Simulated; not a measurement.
**Ag, relaxed**

Aim: in Ag, a structure type of another compound, with these elements put in, relax the atoms in a fixed cell, then read levels, charges and fields where it ends.

All numbers below are computed with an electronic-structure code (DFT, r2SCAN, no spin polarisation, plane waves, PAW).

### 1 The cell

Cell: a = 5.164 Å, b = 2.815 Å, c = 2.646 Å, α = 71.24°, β = 77.03°, γ = 100.80°. First neighbours, in Å: Ag1: 4 Ag at 2.41 to 2.67; Ag2: 4 Ag at 2.41 to 2.67.

Structure file:

```
Ag
1.0
     4.69150    0.73642    2.02740
    -1.63101    0.97969    2.07480
     0.05496   -1.72002    2.01020
Ag
2
Direct
  0.96090 0.91274 0.07129
  0.52329 0.51945 0.99300
```

The first density is read from a saved solution for the starting cell.

### 2 The walk to rest

File input.yaml:

```yaml
crystal:
  lattice:
    - [4.69149987, 0.73642041, 2.02740094]
    - [-1.63101105, 0.97969279, 2.07480113]
    - [0.05495667, -1.72001863, 2.01020152]
  atoms:
    - { symbol: Ag, position: [0.960902, 0.912741, 0.071295] }
    - { symbol: Ag, position: [0.523291, 0.519445, 0.992996] }
kpoints:
  mp_grid: { grid: [4, 7, 7], shift: [0.0, 0.0, 0.0] }
magnetization:
  spin_polarized: false
scf:
  occupations: { method: fermi_dirac }
  lower_state_search: "off"
hamiltonian:
  pseudopotentials: { kind: paw }
  xc: r2scan
basis:
  ecutwfc: 500
  fft_grid_basis: typed
relax:
  max_steps: 40
output:
  forces: true
  stress: true
  eigenvalues: true
  bader: true
  populations: true
  elf: true
  write_potential: true
  volumetric_format: npy
  dos:
    e_range: [-12, 8]
    de: 0.05
    projected: { site_lists: { Ag: [Ag] } }
  write_density: true
checkpoint:
  read: saved_state
```

Run with:

```console
> dft run input.yaml --threads 2 --pin off --max-ram 3584MiB --backend cpu --events-out ev --progress --plain --runs-dir out
```

The program printed (excerpt; [...] marks lines left out):

```text
Warning: output.stress: scf.convergence.dr2_threshold = 1e-7 eV (the SCF's general default) is looser than the 2e-10 eV advised for a printed stress (1e-10 eV for each atom of the cell: 2). What an SCF threshold leaves in a stress goes as its square root, and in the free energy as the [...]
Warning: RAYON_NUM_THREADS=2 ignored (pool sized by the plan → 2); use --threads N
[...]
Pseudopotentials: kind: paw
Pseudopotential: Ag, paw, valence charge 19, recommended cutoff 500 eV (meta_gga), Ag.paw
Functional definition: r2SCAN
[...]
Crystal: 2 atoms, lattice volume = 34.059 Å³
Basis set: ecut = 500 eV, 867 PW (Γ), exchange–correlation on 160×96×80 points (64 copies of the dense FFT grid, shifted against one another)
Bands: 23, of which v1, the nominal top of the filled ones, is band 19 counted from 1 (18 counted from 0)
Symmetry: 2 space group operations
Space group: P-1 (ITA 2), of the structure as read, at distance tolerance 3.2e-5 Å
k-points: 99 of 196
[...]
SCF iter   1: F=-15207.148849 eV  HF=-15207.138240 eV  |F-HF|=1.06e-2  |Δ(HF+E_count)|=         —  Δρ=8.57e-4  dr2=1.91e-4  dr2_τ=1.38e-3  ethr=4.52e-7  ⟨swp⟩=2.6  Hψ=14392  notcnv=0
[...]
relax step   1: F+E_penalty+E_count = -15207.14939352 eV  Δ(F+E_penalty+E_count) = +0.000e0 eV  max|allowed force component| = 2.112e0 eV/Å  Δτ_max = 0.0000 Å  (6 SCF iters, accepted)
[...]
relax step   2: F+E_penalty+E_count = -15207.60990844 eV  Δ(F+E_penalty+E_count) = -4.605e-1 eV  max|allowed force component| = 4.943e-2 eV/Å  Δτ_max = 0.1673 Å  (8 SCF iters, dr2 threshold 1.00e-4 eV, accepted)
[...]
relax step   3: F+E_penalty+E_count = -15207.60991184 eV  Δ(F+E_penalty+E_count) = -3.403e-6 eV  max|allowed force component| = 4.912e-2 eV/Å  Δτ_max = 0.0000 Å  (4 SCF iters, accepted)
[...]
SCF iter   9: F=-15207.610740 eV  HF=-15207.610740 eV  |F-HF|=1.60e-10  |Δ(HF+E_count)|=   8.19e-8  Δρ=2.45e-5  dr2=1.32e-7  dr2_τ=2.09e-9  ethr=3.97e-10  ⟨swp⟩=5.2  Hψ=14285  notcnv=0
[...]
```

### 3 The log goes on

Output, continued (excerpt; [...] marks lines left out):

```text
relax step   4: F+E_penalty+E_count = -15207.61073971 eV  Δ(F+E_penalty+E_count) = -8.279e-4 eV  max|allowed force component| = 2.166e-2 eV/Å  Δτ_max = 0.0136 Å  (9 SCF iters, dr2 threshold 1.51e-7 eV, accepted)
[...]
relax step   5: F+E_penalty+E_count = -15207.61378147 eV  Δ(F+E_penalty+E_count) = -3.042e-3 eV  max|allowed force component| = 1.771e-2 eV/Å  Δτ_max = 0.0721 Å  (10 SCF iters, accepted)
[...]
relax step   6: F+E_penalty+E_count = -15207.61411044 eV  Δ(F+E_penalty+E_count) = -3.290e-4 eV  max|allowed force component| = 6.686e-3 eV/Å  Δτ_max = 0.0330 Å  (10 SCF iters, accepted)
[...]
SCF iter   2: F=-15207.614110 eV  HF=-15207.614110 eV  |F-HF|=2.40e-10  |Δ(HF+E_count)|=  2.96e-10  Δρ=1.04e-6  dr2=4.26e-10  dr2_τ=1.27e-11  ethr=2.17e-12  ⟨swp⟩=5.2  Hψ=9472  notcnv=0
[...]
SCF converged after 2 iterations
Free energy (F): -15207.614110 eV
[...]
--- Stress (GPa, compression-positive) ---
        1.256856       2.088416       2.463701
        2.088417       5.103485      -6.232837
        2.463701      -6.232837      15.881711
  P = ⅓ Tr σ = 7.4140 GPa (74.140 kbar)
--- Band table (eV; the first three rows and the last of 99) ---
[... band rows left out ...]
[...]
--- Relaxed structure (6 steps of the walk, 6 accepted, 0 SCFs on fresh bases) ---
  F+E_penalty+E_count = -15207.61411044 eV   max|allowed force component| = 6.686e-3 eV/Å
  atoms:
    - { symbol: Ag, position: [0.9981753069945352, 0.8961358068979116, 0.0644986714072514] }
    - { symbol: Ag, position: [0.4860176930054648, 0.5360501931020889, 0.9997923285927487] }
--- Löwdin populations: 2 sites ---
  site symbol       q [e]
     0     Ag     18.8865
     1     Ag     18.8865
  spilling = 0.005971 (of n_electrons = 38.000000)
--- Bader charges: 2 sites ---
  site symbol  charge [e]  shift [e]
     0     Ag      0.0000     0.0000
     1     Ag      0.0000     0.0000
  estimated error of the sums over rays = 7.2e-5 e
```

Wall time 35 s (2 threads of AMD EPYC 7R13 (Zen 3), shared host); peak memory 0.57 GiB.

The steps of the relaxation:

| step | energy from step 1 (eV/cell) | largest force component (eV/Å) |
| --- | --- | --- |
| 1 | 0.0000 | 2.1124 |
| 2 | -0.4605 | 0.0494 |
| 3 | -0.4605 | 0.0491 |
| 4 | -0.4613 | 0.0217 |
| 5 | -0.4644 | 0.0177 |
| 6 | -0.4647 | 0.0067 |

Step 1 is the start. Step 3 solves the same geometry again.

The largest move, 0.20 Å, is shared by several atoms, Ag1 among them.

### 4 States by energy

States per cell by energy window, from dos.tsv and pdos.tsv (tetrahedra; eV from the Fermi level):

| from | to | total | Ag s | Ag d |
| --- | --- | --- | --- | --- |
| -4.5 | -4.0 | 3.63 | 0.08 | 3.54 |
| -4.0 | -3.5 | 3.09 | 0.08 | 3.00 |
| -3.5 | -3.0 | 1.95 | 0.07 | 1.88 |
| -3.0 | -2.5 | 0.39 | 0.07 | 0.31 |
| -2.5 | -2.0 | 0.20 | 0.09 | 0.10 |
| -2.0 | -1.5 | 0.22 | 0.12 | 0.08 |
| -1.5 | -1.0 | 0.24 | 0.14 | 0.07 |
| -1.0 | -0.5 | 0.26 | 0.15 | 0.06 |
| -0.5 | 0.0 | 0.27 | 0.15 | 0.05 |
| 0.0 | 0.5 | 0.25 | 0.14 | 0.04 |
| 0.5 | 1.0 | 0.25 | 0.13 | 0.03 |
| 1.0 | 1.5 | 0.25 | 0.13 | 0.03 |
| 1.5 | 2.0 | 0.26 | 0.12 | 0.02 |
| 2.0 | 2.5 | 0.27 | 0.12 | 0.02 |
| 2.5 | 3.0 | 0.28 | 0.11 | 0.02 |
| 3.0 | 3.5 | 0.27 | 0.10 | 0.01 |

### 5 Atomic charges

Gathered by element (positive charge: electrons given up): Löwdin charges also hold the electrons that the projection spills.

| element | atoms | Bader charge (e) | Bader volume (Å³) | Löwdin charge (e) |
| --- | --- | --- | --- | --- |
| Ag | 2 | 0.00 | 17.0 | +0.11 |

The Löwdin projection spills 0.6 % of the electrons and depends on the orbitals chosen; where it disagrees with Bader's partition, neither is an observable.

### 6 Maps of the fields

Maps in the plane spanned by b and c at height 0.486 along a (axes of the input's cell), one cell: b runs left to right (9 points from zero), c bottom to top (8 points), 71° apart. These are the smooth PAW fields, not the true ones near the nuclei.

Valence density. Ten steps from '0' (0.14 e/Å³) to '9' (20.80 e/Å³), finer at the low end (step k begins (100^(k/10) - 1)/99 of the way up):
```
102589863
000256652
000012321
000011100
001232100
013566410
014799741
013799862
```

ELF. Ten even steps from '0' (0.14) to '9' (0.87):
```
001468752
000135541
000001210
000000000
000121000
002454300
003677630
002589741
```

Atoms within 0.2 Å of the plane, in fractions of b and c: Ag at (0.54, 1.00).

Along short contacts, where the density is least:

| contact | length (Å) | minimum at (fraction) | density (e/Å³) | ELF |
| --- | --- | --- | --- | --- |
| Ag1–Ag1 | 2.646 | 0.50 | 0.319 | 0.16 |

```
fraction  Ag1–Ag1
     0.2     7.73
     0.3     2.07
     0.4    0.528
     0.5    0.319
     0.6    0.528
     0.7     2.07
     0.8     7.73
```

(Smooth valence density in e/Å³ at fractions of each contact.)

### 7 Results

| quantity | value |
| --- | --- |
| moves | 4 |
| energy gained | 232.4 meV/atom |
| largest move | 0.20 Å (Ag1) |
| space group (0.01 Å), before / after | P-1 / P-1 |
| pressure left in the fixed cell | 7.4 GPa |
| character | metal |
| density of states, mean within 0.25 eV of the Fermi level | 0.51 per eV per cell |

What this shows: In the fixed cell the largest move of an atom is 0.20 Å; the energy fell by 232.4 meV per atom. The fixed cell still holds a mean pressure of 7.4 GPa, so it would expand if let free. It is a metal; within 0.25 eV of the Fermi level the density of states averages 0.51 per eV per cell.

Keep in mind: the k mesh is coarse for a cell without a gap; the SCF threshold is loose for a stress.
